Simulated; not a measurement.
What a trial cell of Cd₃S relaxes into

Computed with DFT PBE, scalar-relativistic, plane waves, PAW. Cutoff 420 eV, Γ-centred k mesh, Gaussian smearing, no spin polarisation in the final step.

Cd₃S was placed on the anti-AlF3 structure type (R-3c, No. 167), with S in place of Al, Cd in place of F, at a guessed volume.

```
Cd S
1.0
     3.26288    1.88382    5.49105
    -3.26288    1.88382    5.49105
     0.00000   -3.76765    5.49105
Cd S
6 2
Direct
  0.17750 0.32250 0.75000
  0.75000 0.17750 0.32250
  0.32250 0.75000 0.17750
  0.82250 0.67750 0.25000
  0.25000 0.82250 0.67750
  0.67750 0.25000 0.82250
  0.50000 0.50000 0.50000
  0.00000 0.00000 0.00000
```

Cell and atoms relax at zero pressure; the relaxation can't lower the symmetry of the start. After a coarse first stage the cell is made exact in the group found at 0.06 Å.

Formation energies are uncorrected and refer to the elements' standard structures at the same level.

**Question.** Describe the relaxed structure.

**Answer.** It keeps R-3c (No. 167), but not the shape of the type it started on. Conventional cell: a = 6.627 Å, c = 15.063 Å. Cd is coordinated by 2 S at 2.77 Å, 4 Cd at 3.02–3.16 Å and 4 Cd at 3.53 Å; around S lie 6 Cd at 2.77 Å.

```xyz
8
Lattice="3.3134 1.9130 5.0211 -3.3134 1.9130 5.0211 0.0000 -3.8259 5.0211" Properties=species:S:1:pos:R:3 pbc="T T T"
Cd   -1.5700   -1.9130    6.2763
Cd    2.4417   -0.4032    6.2763
Cd   -0.8717    2.3162    6.2763
Cd    1.5700    1.9130    8.7869
Cd   -2.4417    0.4032    8.7869
Cd    0.8717   -2.3162    8.7869
S     0.0000    0.0000    7.5316
S     0.0000    0.0000    0.0000
```

**Question.** What are its volume, energy, density and gap?

**Answer.** The volume per atom is 23.87 Å³, the density is 6.42 g/cm³ and the energy over the elements is -0.08 eV/atom. The gap on the 9×9×9 mesh is 0 eV (a metal).

The final run used a 9×9×9 mesh on its 8-atom cell and 0.10 eV smearing. For metals, differences of a few meV/atom aren't resolved. Symmetry constrained the relaxation, so the result can be a saddle point.

Run times: 5 timed runs behind this (inputs of 2 to 32 atoms) took 6 s to 5.4 min of wall time each (median 25 s), on 1 to 10 threads of Intel Xeon Platinum 8259CL (Skylake/Cascade Lake), where recorded. Of these: PBE single point, 6 s on one thread; PBE cell relaxation (2 runs), 73 s to 5.4 min each on one thread. The times give a sense of scale, and aren't a controlled comparison. Some hosts were shared with other jobs. The program was a development build.
